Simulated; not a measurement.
## Settings compared: K4BeAs2

Launch command:

```bash
dft run input.yaml --threads 1 --pin off --max-ram 2560MiB --backend cpu --events-out ev --progress --plain --runs-dir out
```

The input file (plane waves):

```yaml
crystal:
  lattice:
    - [5.717776, 0.0, 0.0]
    - [-2.858888, 4.951739, 0.0]
    - [0.0, -3.301156, 8.571885]
  atoms:
    - { symbol: As, position: [0.07885, 0.1577, 0.23655] }
    - { symbol: As, position: [0.92115, 0.8423, 0.76345] }
    - { symbol: K, position: [0.37662, 0.75324, 0.12986] }
    - { symbol: K, position: [0.62338, 0.24676, 0.87014] }
    - { symbol: K, position: [0.20862, 0.41724, 0.62586] }
    - { symbol: K, position: [0.79138, 0.58276, 0.37414] }
    - { symbol: Be, position: [0.0, 0.0, 0.0] }
  symmetry: { tolerance: 0.0003 }
kpoints:
  mp_grid: { grid: [4, 4, 4], shift: [0, 0, 0] }
magnetization:
  spin_polarized: false
scf:
  occupations: { method: fermi_dirac }
hamiltonian:
  pseudopotentials: { kind: paw }
  xc: pbesol
basis:
  ecutwfc: 420
output:
  forces: true
  stress: true
  eigenvalues: true
  write_density: true
  write_potential: true
  elf: true
  volumetric_format: npy
relax:
  max_steps: 40
  cell: {}
```

Origin of the cell: a known structure type with other elements, at an estimated volume, so it need not be a known compound.

The smearing width isn't typed, so it takes its default of 0.1 eV.

Output of this run (shortened):

```
SCF iter   1: F=—  HF=-15783.182334 eV  Δρ=2.16e-3  dr2=2.74e-2
SCF iter   2: F=—  HF=-15783.176340 eV  Δρ=1.06e-3  dr2=6.40e-3
SCF iter   3: F=—  HF=-15783.175387 eV  Δρ=5.41e-4  dr2=8.74e-4
SCF iter   4: F=—  HF=-15783.175479 eV  Δρ=2.34e-4  dr2=2.97e-4
SCF iter   5: F=—  HF=-15783.175514 eV  Δρ=7.28e-5  dr2=5.05e-5
SCF iter   6: F=—  HF=-15783.175597 eV  Δρ=2.24e-5  dr2=3.91e-6
SCF iter   7: F=—  HF=-15783.175602 eV  Δρ=5.20e-6  dr2=2.13e-7
SCF iter   8: F=-15783.175602 eV  HF=-15783.175602 eV  Δρ=1.66e-6  dr2=1.57e-8
relax step   1: F+E_penalty+E_count = -15783.175602 eV  Δ(F+E_penalty+E_count) = +0.000e0 eV  max|allowed force component| = 7.052e-1 eV/Å  Δτ_max = 0.0000 Å  P = -0.125 GPa  Ω = 242.695 Å³ […]
relax step   2: F+E_penalty+E_count = -15783.222266 eV  Δ(F+E_penalty+E_count) = -4.666e-2 eV  max|allowed force component| = 1.877e-1 eV/Å  Δτ_max = 0.0344 Å  P = -0.147 GPa  Ω = 238.053 Å³ […]
relax step   3: F+E_penalty+E_count = -15783.229194 eV  Δ(F+E_penalty+E_count) = -6.928e-3 eV  max|allowed force component| = 6.411e-3 eV/Å  Δτ_max = 0.0127 Å  P = -0.017 GPa  Ω = 234.436 Å³ […]
relax step   4: F+E_penalty+E_count = -15783.228959 eV  Δ(F+E_penalty+E_count) = +2.343e-4 eV  max|allowed force component| = 6.284e-3 eV/Å  Δτ_max = 0.0000 Å  P = -0.018 GPa  Ω = 234.436 Å³  stress off target by 1.85e-2 GPa […]
SCF 4 converged in 7 iterations: F = -15783.228959 eV  dr2 = 9.04e-12
basis re-selected at this cell: Δ(F+E_penalty+E_count) = +2.343e-4 eV, ΔP = -0.001 GPa vs the last step (what re-selecting the basis moved, of the pressure what is left beyond the Pulay corre […]
SCF converged after 7 iterations
Free energy (F): -15783.228959 eV
Harris-Foulkes:  -15783.228959 eV  (|F-HF|=7.28e-12)
Internal energy: -15783.226653 eV  (E = F + TS)
E sigma→0 (E₀):  -15783.227806 eV
Entropy (-TS):   -0.002306 eV (-0.329 meV/atom)
Fermi energy:    4.419355 eV
--- Per-component energies (eV) ---
  E_band       = -1032.498043
  E_kinetic    = 1239.930903
  E_local      = -7158.021842  (includes V_loc(G=0)·N_el)
  E_nonlocal   = -1276.513858
  E_hartree    = 3326.014297
  E_xc         = -709.183863
  E_vxc        = -831.821005  (∫ρ·V_xc dr)
  E_paw        = -6691.178847  (= ΣΔE_a)
  E_vpaw       = 341.899253  (= ΣTr[D̂ρ^β])
  E_aug_tail   = 0.000002  (compensation charges beyond the density's cutoff)
  E_ewald      = -4516.647374
  E_core_change = 2.373929  (= ΣΔE_core)
  E_smearing   = -0.002306  (= −TS)
  Σ components = -15783.228959   (vs F -15783.228959, Δ=0.00e0)
--- Forces (eV/Å), atoms counted from 1 ---
  atom   1  As     0.000000    -0.000000    -0.006284
  atom   2  As    -0.000000     0.000000     0.006284
  atom   3  K      0.000000    -0.000000    -0.001634
  atom   4  K     -0.000000     0.000000     0.001634
  atom   5  K      0.000000     0.000000     0.004157
  atom   6  K     -0.000000    -0.000000    -0.004157
  atom   7  Be    -0.000000     0.000000     0.000000
  max |Σ_I F_I| component: 4.70e-18 eV/Å
--- Stress (GPa, compression-positive) ---
       -0.018476       0.000000      -0.000000
        0.000000      -0.018476       0.000000
        0.000000       0.000000      -0.018232
  P = ⅓ Tr σ = -0.0184 GPa (-0.184 kbar)
--- Relaxed structure (3 steps of the walk, 3 accepted, 1 SCFs on fresh bases) ---
  F+E_penalty+E_count = -15783.228959 eV   max|allowed force component| = 6.284e-3 eV/Å   (the final SCF, on the basis selected at the relaxed cell)
  cell:  # Å, volume = 234.4360 Å³
    - [5.620724, 0.0, 0.0]
    - [-2.810362, 4.867690, -9.464e-7]
    - [0.0, -3.245125, 8.568586]
  atoms:
    - { symbol: As, position: [0.080680, 0.161360, 0.242040] }
    - { symbol: As, position: [0.919320, 0.838640, 0.757960] }
    - { symbol: K, position: [0.376370, 0.752739, 0.129109] }
    - { symbol: K, position: [0.623630, 0.247261, 0.870891] }
    - { symbol: K, position: [0.208651, 0.417303, 0.625954] }
    - { symbol: K, position: [0.791349, 0.582697, 0.374046] }
    - { symbol: Be, position: [0.0, 0.0, 0.0] }
```

The same input was run again with these changes:

1. `basis.xc_grid` default → 3; `scf.mixing.preconditioner` default → none
2. `scf.occupations.method` fermi_dirac → cold; `scf.occupations.width` default → 0.001; `kpoints.mp_grid.grid` [4, 4, 4] → [6, 6, 6]
3. `scf.occupations.method` fermi_dirac → gaussian; `scf.occupations.width` default → 0.2
4. `kpoints.mp_grid.grid` [4, 4, 4] → [3, 3, 3]; `basis.ecutwfc` 420 → "350 eV"

```csv
run,end,SCF iterations,volume (Å³/atom),max force component (eV/Å),moment (μB),ΔE(σ→0) (meV/atom)
base,converged,26,33.49,0.006,–,0
1,converged,26,33.49,0.006,–,0.00
2,converged,26,33.49,0.006,–,-0.41
3,converged,26,33.48,0.006,–,-0.10
4,converged,38,33.46,0.005,–,3.71
```

Energies are compared only where functional, datasets, charge and starting cell are the same.

Not properties of the system: run 4 (too coarse or loose: `kpoints.mp_grid.grid` = [3, 3, 3], `basis.ecutwfc` = "350 eV").

Caveats of the base run: the relaxation held the start's symmetry, so the end may be a saddle point.

Run 3: wide smearing.
Run 4: the cutoff lies below the datasets' advice.

Time of the base run: 38 s on 1 thread of Intel(R) Xeon(R) Platinum 8259CL CPU @ 2.50GHz (Skylake/Cascade Lake) (shared host), peak memory 0.58 GiB, from the program's own first density.
